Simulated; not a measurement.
Level of theory: DFT PBE, scalar-relativistic, plane waves, PAW. All cells share a 420 eV cutoff and Γ-centred k meshes spaced at most about 0.3 Å⁻¹ (about 0.25 or finer for metals, 2π included). No spin polarisation in the final relaxations.

All energies are static (0 K, no zero-point motion).

Two relaxed structures of Si₅W:

A.

```
CELL_PARAMETERS angstrom
4.47216 0.00000 0.00000
-2.23608 3.87300 0.00000
0.00000 0.00000 4.97750
ATOMIC_POSITIONS crystal
Si 0.33333 0.66667 0.75295
Si 0.66667 0.33333 0.75295
Si 0.66667 0.33333 0.24705
Si 0.33333 0.66667 0.24705
Si 0.00000 0.00000 0.50000
W 0.00000 0.00000 0.00000
```

B.

```
CELL_PARAMETERS angstrom
-3.54880 3.54880 2.36146
3.54880 -3.54880 2.36146
3.54880 3.54880 -2.36146
ATOMIC_POSITIONS crystal
Si 0.50000 0.15914 0.65914
Si 0.50000 0.84086 0.34086
Si 0.15914 0.50000 0.65914
Si 0.84086 0.50000 0.34086
Si 0.00000 0.00000 0.00000
W 0.50000 0.50000 0.00000
```

Problem. Which form is favoured at zero pressure, and by what margin per atom?

Solution. A is lower, by 0.31 eV/atom. A has space group P6/mmm (No. 191), 14.4 Å³/atom and no gap on its mesh; B has space group I4/mmm (No. 139), 19.8 Å³/atom and no gap. Counting Si atoms around W (those within 1.25 times the shortest such distance or 1.15 times the sum of covalent radii, 1.27 where that leaves under three; a plus sign parts nearer from farther groups), A has W 2+12 and B has W 6. A holds Si–Si bonds in all directions (shortest 2.46 Å); B holds Si–Si pairs (shortest 2.26 Å). The denser one is the lower, and pressure would at first widen the difference. Even the lower one lies +0.38 eV/atom against the reference forms of the elements (uncorrected), so neither is stable at this level. Both come from invented guesses. A third cell relaxed alike, in P-62m, lies 142 meV/atom below the lower of the two.

These runs have no spin–orbit coupling, which can matter for W. Cells relaxed within their symmetry can be saddle points.

The preference for A probably reflects how completely each framework uses its valence orbitals. In B, W sits in an octahedron of Si, and these octahedra share corners along the c axis through Si atoms with only two close neighbours, both W, in a straight line. That leaves Si badly underbonded, and the short Si–Si pairs, at 2.26 Å, cannot make up for it: a few strong contacts replace a connected network.

A is an ordered relative of the AlB₂ type, with flat Si honeycombs stacked directly over one another and W and Si alternating in the sites between them. This gives W 5d states many Si 3p partners, but it stretches the bonds within the honeycombs and puts one Si in a site suited to a metal atom, which suggests why even A lies above the elements. The third cell does not close that gap either. The positive energies therefore count against these arrangements, not against W–Si bonding as such, since WSi₂ is a well-known stable silicide.

Timing: 3 of the runs behind this (PBE cell relaxation; inputs of 6 atoms) needed 2.2 to 3 min of wall time each, on one thread of Intel Xeon at 2.5 GHz (Skylake/Cascade Lake). Launch command: `dft run input.yaml --threads 1 --pin off --max-ram 2560MiB --backend cpu --events-out ev --progress --plain --runs-dir out`. The hosts were shared with other jobs. The program was a development build.
